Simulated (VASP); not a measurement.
# SnGe in VASP: one cell, several levels of theory

Zincblende SnGe, under +2.3 % strain along x alone is computed at one geometry. Runs: PBE, r2SCAN. This is a trial cell built on a prototype, not taken from a measured structure, and it needn't be the compound's ground state.

The runs shown are made with VASP 6.6.1. PAW datasets, plane waves. These are computed values for a spin-unpolarised cell that may be hypothetical; none is a measurement.

### Step 1. The system as given

The cell comes from an earlier relaxation with r2SCAN in another program, then strained, with the atoms relaxed again.

The symmetry is I-4m2 (No. 119, tetragonal); conventional cell a = 4.335 Å, c = 6.270 Å, 29.46 Å³ an atom. Around Sn lie 4 Ge at 2.68 Å; around Ge lie 4 Sn at 2.68 Å.

As a file:

```xyz
2
Lattice="0.0000 3.0656 3.0656 3.1352 0.0000 3.0656 3.1352 3.0656 0.0000" Properties=species:S:1:pos:R:3 pbc="T T T"
Sn    0.0000    0.0000    0.0000
Ge    1.5676    1.5328    1.5328
```

### Step 2. Single point with PBE

Input file INCAR:

```
ENCUT = 520.000000
SIGMA = 0.020000
EDIFF = 1.00e-07
GGA = PE
PREC = Accurate
IBRION = -1
ISIF = 2
ISMEAR = -1
NBANDS = 21
NELM = 120
NSW = 0
LASPH = .TRUE.
LCHARG = .FALSE.
LWAVE = .FALSE.
LREAL = .FALSE.
```

Input file KPOINTS:

```
KPOINTS created by Atomic Simulation Environment
0
Gamma
8 8 8
0 0 0
```

Input file KPOINTS_OPT:

```
special points
6
Reciprocal
0.0000000000 0.0000000000 0.0000000000 1
-0.5000000000 -0.5000000000 0.0000000000 1
-0.3750000000 -0.3750000000 0.2500000000 1
-0.3750000000 0.0000000000 0.3750000000 1
0.0000000000 0.0000000000 0.5000000000 1
-0.5000000000 -0.2500000000 0.2500000000 1
```

Input file POSCAR:

```
Sn Ge
 1.0000000000000000
     0.0000000000000000    3.0655891990000002    3.0655891990000002
     3.1351780738000001    0.0000000000000000    3.0655891990000002
     3.1351780738000001    3.0655891990000002    0.0000000000000000
 Sn  Ge
   1   1
Cartesian
  0.0000000000000000  0.0000000000000000  0.0000000000000000
  1.5675890369000001  1.5327945994999999  1.5327945994999999
```

Potentials: the recommended PBE PAW datasets, 28 valence electrons in the neutral cell.

Run with:

```console
$ mpirun -np 1 vasp_std
```

Standard output, without the iteration lines:

```text
POSCAR found type information on POSCAR SnGe
 POSCAR found :  2 types and       2 ions
 LDA part: xc-table for (Slater+PW92), standard interpolation
 POSCAR, INCAR and KPOINTS ok, starting setup
 FFT: planning ... GRIDC
 FFT: planning ... GRID_SOFT
 FFT: planning ... GRID
 WAVECAR not read
 entering main loop
 Start KPOINTS_OPT (optional k-point list driver)
k-point batch [1-6\6]
```

OSZICAR:

```text
N       E                     dE             d eps       ncg     rms          rms(c)
DAV:   1     0.216056113677E+03    0.21606E+03   -0.14628E+04  2755   0.278E+03
DAV:   2     0.247551305522E+02   -0.19130E+03   -0.18646E+03  2488   0.603E+02
DAV:   3    -0.705021672121E+01   -0.31805E+02   -0.31611E+02  2893   0.158E+02
DAV:   4    -0.836080699397E+01   -0.13106E+01   -0.13101E+01  2813   0.358E+01
DAV:   5    -0.839682241842E+01   -0.36015E-01   -0.36014E-01  3444   0.611E+00    0.311E+00
DAV:   6    -0.831487950834E+01    0.81943E-01   -0.95303E-02  3420   0.323E+00    0.181E+00
DAV:   7    -0.829092005235E+01    0.23959E-01   -0.70739E-02  2762   0.228E+00    0.330E-01
DAV:   8    -0.829205379319E+01   -0.11337E-02   -0.96273E-03  2859   0.130E+00    0.900E-02
DAV:   9    -0.829264202739E+01   -0.58823E-03   -0.11308E-03  2813   0.320E-01    0.451E-02
DAV:  10    -0.829274499048E+01   -0.10296E-03   -0.15719E-04  2893   0.134E-01    0.100E-02
DAV:  11    -0.829275477033E+01   -0.97799E-05   -0.30631E-05  2843   0.891E-02    0.411E-03
DAV:  12    -0.829275595535E+01   -0.11850E-05   -0.25954E-06  3128   0.146E-02    0.151E-03
DAV:  13    -0.829275642305E+01   -0.46770E-06   -0.65702E-07  2423   0.760E-03    0.529E-04
DAV:  14    -0.829275639353E+01    0.29514E-07   -0.33979E-08  1859   0.266E-03
   1 F= -.82927564E+01 E0= -.82926057E+01  d E =-.301487E-03
       N       E                     dE             ncg
DAV:   1     0.235875587195E+04   -0.54942E+04      277
DAV:   2     0.120147176645E+04   -0.11573E+04      252
DAV:   3     0.100763947539E+04   -0.19383E+03      292
DAV:   4     0.100014566889E+04   -0.74938E+01      307
DAV:   5     0.999919330844E+03   -0.22634E+00      353
DAV:   6     0.999915023832E+03   -0.43070E-02      318
DAV:   7     0.999914740169E+03   -0.28366E-03      385
DAV:   8     0.999914738421E+03   -0.17483E-05      315
DAV:   9     0.999914738382E+03   -0.38291E-07      219
```

The lines after F= are the extra pass for the points of KPOINTS_OPT, at fixed density; their E is not a total energy.

Parts of OUTCAR:

```text
k-points           NKPTS =     59   k-points in BZ     NKDIM =     59   number of bands    NBANDS=     21

   NELECT =      28.0000    total number of electrons

   dimension x,y,z NGX =    32 NGY =   36 NGZ =   36
   dimension x,y,z NGXF=    64 NGYF=   72 NGZF=   72

  energy-cutoff  :      520.00
  volume of cell :       58.93
      direct lattice vectors                 reciprocal lattice vectors
     0.000000000  3.065589199  3.065589199    -0.159480574  0.163100783  0.163100783
     3.135178074  0.000000000  3.065589199     0.159480574 -0.163100783  0.163100783
     3.135178074  3.065589199  0.000000000     0.159480574  0.163100783 -0.163100783

 k-points in reciprocal lattice and weights: KPOINTS created by Atomic Simulation Env
   0.00000000  0.00000000  0.00000000       0.002
   0.12500000  0.00000000  0.00000000       0.016
   0.25000000  0.00000000  0.00000000       0.016
   0.37500000  0.00000000  0.00000000       0.016
   0.50000000  0.00000000  0.00000000       0.008
   0.12500000  0.12500000  0.00000000       0.008
   0.25000000  0.12500000  0.00000000       0.031
   0.37500000  0.12500000  0.00000000       0.031
[... 51 more k-points ...]

 E-fermi :   4.9226

 k-point     1 :       0.0000    0.0000    0.0000
  band No.  band energies     occupation
      1     -19.5321      2.00000
      2     -19.5321      2.00000
      3     -19.5318      2.00000
      4     -19.5157      2.00000
      5     -19.5153      2.00000
      6     -16.5145      2.00000
      7     -16.5090      2.00000
      8     -16.5090      2.00000
      9     -16.4755      2.00000
     10     -16.4706      2.00000
     11      -6.2942      2.00000
     12       4.1030      2.00000
     13       4.9385      0.62122
     14       5.0929      0.00040
     15       5.0929      0.00040
     16       7.3761      0.00000
     17       7.3761      0.00000
     18       7.4710      0.00000
     19      10.7268      0.00000
     20      13.3855      0.00000
     21      13.7856      0.00000

 k-point     2 :       0.1250    0.0000    0.0000
  band No.  band energies     occupation
      1     -19.5322      2.00000
      2     -19.5321      2.00000
      3     -19.5318      2.00000
      4     -19.5154      2.00000
      5     -19.5150      2.00000
      6     -16.5137      2.00000
      7     -16.5088      2.00000
      8     -16.5073      2.00000
      9     -16.4758      2.00000
     10     -16.4708      2.00000
     11      -6.1349      2.00000
     12       2.6151      2.00000
     13       4.7067      1.99996
     14       4.8197      1.98837
     15       5.5501      0.00000
     16       7.7511      0.00000
     17       7.7769      0.00000
     18       8.0433      0.00000
     19      11.5328      0.00000
     20      12.5978      0.00000
     21      12.8695      0.00000

 k-point     3 :       0.2500    0.0000    0.0000
  band No.  band energies     occupation
      1     -19.5325      2.00000
      2     -19.5322      2.00000
      3     -19.5316      2.00000
      4     -19.5148      2.00000
      5     -19.5141      2.00000
      6     -16.5140      2.00000
      7     -16.5065      2.00000
      8     -16.5036      2.00000
      9     -16.4760      2.00000
     10     -16.4708      2.00000
     11      -5.6756      2.00000
     12       0.6989      2.00000
     13       4.2251      2.00000
     14       4.3626      2.00000
     15       5.3235      0.00000
     16       8.3138      0.00000
     17       8.3306      0.00000
     18       9.6587      0.00000
     19      12.0495      0.00000
     20      12.4854      0.00000
     21      12.5537      0.00000

 k-point     4 :       0.3750    0.0000    0.0000
  band No.  band energies     occupation
      1     -19.5328      2.00000
      2     -19.5323      2.00000
      3     -19.5315      2.00000
      4     -19.5142      2.00000
      5     -19.5134      2.00000
      6     -16.5156      2.00000
      7     -16.5035      2.00000
      8     -16.5006      2.00000
      9     -16.4754      2.00000
     10     -16.4702      2.00000
     11      -5.0176      2.00000
     12      -0.9072      2.00000
     13       3.8729      2.00000
     14       4.0338      2.00000
     15       5.0352      0.00715
     16       8.4610      0.00000
     17       8.5436      0.00000
     18      11.1638      0.00000
     19      12.1412      0.00000
     20      13.3780      0.00000
     21      13.4618      0.00000

 k-point     5 :       0.5000    0.0000    0.0000
  band No.  band energies     occupation
      1     -19.5328      2.00000
      2     -19.5323      2.00000
      3     -19.5314      2.00000
      4     -19.5140      2.00000
      5     -19.5131      2.00000
      6     -16.5163      2.00000
      7     -16.5024      2.00000
      8     -16.4997      2.00000
      9     -16.4749      2.00000
     10     -16.4698      2.00000
     11      -4.6007      2.00000
     12      -1.6494      2.00000
     13       3.7486      2.00000
     14       3.9187      2.00000
     15       4.9284      0.85523
     16       8.4464      0.00000
     17       8.5483      0.00000
     18      11.2081      0.00000
     19      13.6704      0.00000
     20      14.5694      0.00000
     21      14.6625      0.00000

 k-point     6 :       0.1250    0.1250    0.0000
  band No.  band energies     occupation
      1     -19.5321      2.00000
      2     -19.5321      2.00000
      3     -19.5318      2.00000
      4     -19.5155      2.00000
      5     -19.5147      2.00000
      6     -16.5124      2.00000
      7     -16.5107      2.00000
      8     -16.5057      2.00000
      9     -16.4763      2.00000
     10     -16.4706      2.00000
     11      -6.0784      2.00000
     12       2.5292      2.00000
     13       4.2444      2.00000
     14       4.3457      2.00000
     15       6.5333      0.00000
     16       6.8015      0.00000
     17       8.3066      0.00000
     18       8.4925      0.00000
     19      11.6943      0.00000
     20      11.9066      0.00000
     21      13.6670      0.00000

 k-point     7 :       0.2500    0.1250    0.0000
  band No.  band energies     occupation
      1     -19.5327      2.00000
      2     -19.5320      2.00000
      3     -19.5316      2.00000
      4     -19.5150      2.00000
      5     -19.5139      2.00000
      6     -16.5152      2.00000
      7     -16.5063      2.00000
      8     -16.5022      2.00000
      9     -16.4771      2.00000
     10     -16.4705      2.00000
     11      -5.7126      2.00000
     12       1.0946      2.00000
     13       3.7181      2.00000
     14       3.8298      2.00000
     15       6.5768      0.00000
     16       7.1724      0.00000
     17       9.0616      0.00000
     18       9.3529      0.00000
     19      11.5226      0.00000
     20      12.9280      0.00000
     21      13.4752      0.00000

 k-point     8 :       0.3750    0.1250    0.0000
  band No.  band energies     occupation
      1     -19.5333      2.00000
      2     -19.5322      2.00000
      3     -19.5309      2.00000
      4     -19.5144      2.00000
      5     -19.5131      2.00000
      6     -16.5169      2.00000
      7     -16.5024      2.00000
      8     -16.4993      2.00000
      9     -16.4770      2.00000
     10     -16.4702      2.00000
     11      -5.0980      2.00000
     12      -0.5014      2.00000
     13       3.1573      2.00000
     14       3.5283      2.00000
     15       6.2612      0.00000
     16       7.9626      0.00000
     17       9.2660      0.00000
     18       9.9604      0.00000
     19      12.5511      0.00000
     20      13.2917      0.00000
     21      14.1314      0.00000

 k-point     9 :       0.5000    0.1250    0.0000
  band No.  band energies     occupation
      1     -19.5337      2.00000
      2     -19.5324      2.00000
      3     -19.5304      2.00000
      4     -19.5140      2.00000
      5     -19.5128      2.00000
      6     -16.5176      2.00000
      7     -16.5006      2.00000
      8     -16.4982      2.00000
      9     -16.4760      2.00000
     10     -16.4700      2.00000
     11      -4.5130      2.00000
     12      -1.5734      2.00000
     13       2.7798      2.00000
     14       3.5076      2.00000
     15       6.0498      0.00000
     16       8.2806      0.00000
     17       9.0675      0.00000
     18      11.1627      0.00000
     19      12.8260      0.00000
     20      14.2572      0.00000
     21      14.7495      0.00000

[... the tables of k-points 10 to 59 left out ...]

  Total        0.0561023      0.4301899      0.4301899      0.0000000      0.0000000      0.0000000
  in kB        1.5253555     11.6963576     11.6963576      0.0000000      0.0000000      0.0000000
  external PRESSURE =       8.3060236 kB  Pullay stress =       0.0000000 kB

 POSITION                                       TOTAL-FORCE (eV/Angst)
 -----------------------------------------------------------------------------------
      0.00000      0.00000      0.00000        -0.000000     -0.000000     -0.000000
      1.56759      1.53279      1.53279         0.000000      0.000000      0.000000
 -----------------------------------------------------------------------------------
    total drift:                               -0.000005      0.000006      0.000006

  FREE ENERGIE OF THE ION-ELECTRON SYSTEM (eV)
  ---------------------------------------------------
  free  energy   TOTEN  =        -8.2927563935 eV

  energy  without entropy=       -8.2924549066  energy(sigma->0) =       -8.29260565
```

Run time: 30 s. Hardware: 1 MPI rank of Intel Xeon 6975P-C, shared host; peak memory 0.26 GiB.

The levels at the points of KPOINTS_OPT are read from vasprun.xml.

Near the gap, in eV above the top of the last filled band v; c is the band after it:

```
point    v−1      v      c   c+1
    Γ  -0.15   0.00   0.00  2.28
    X  -2.71  -2.70   0.53  0.91
    U  -3.65  -2.33   1.01  3.42
    K  -3.65  -2.33   1.01  3.42
    L  -1.34  -1.17  -0.16  3.35
    W  -3.33  -3.27   3.39  3.40
```

PBE: no gap; the band counted as the lowest empty one dips 0.16 eV below the top of the last filled one. The pressure is 0.83 GPa; the forces vanish within 0.01 eV/Å.

(Continued in part 2 of 2.)
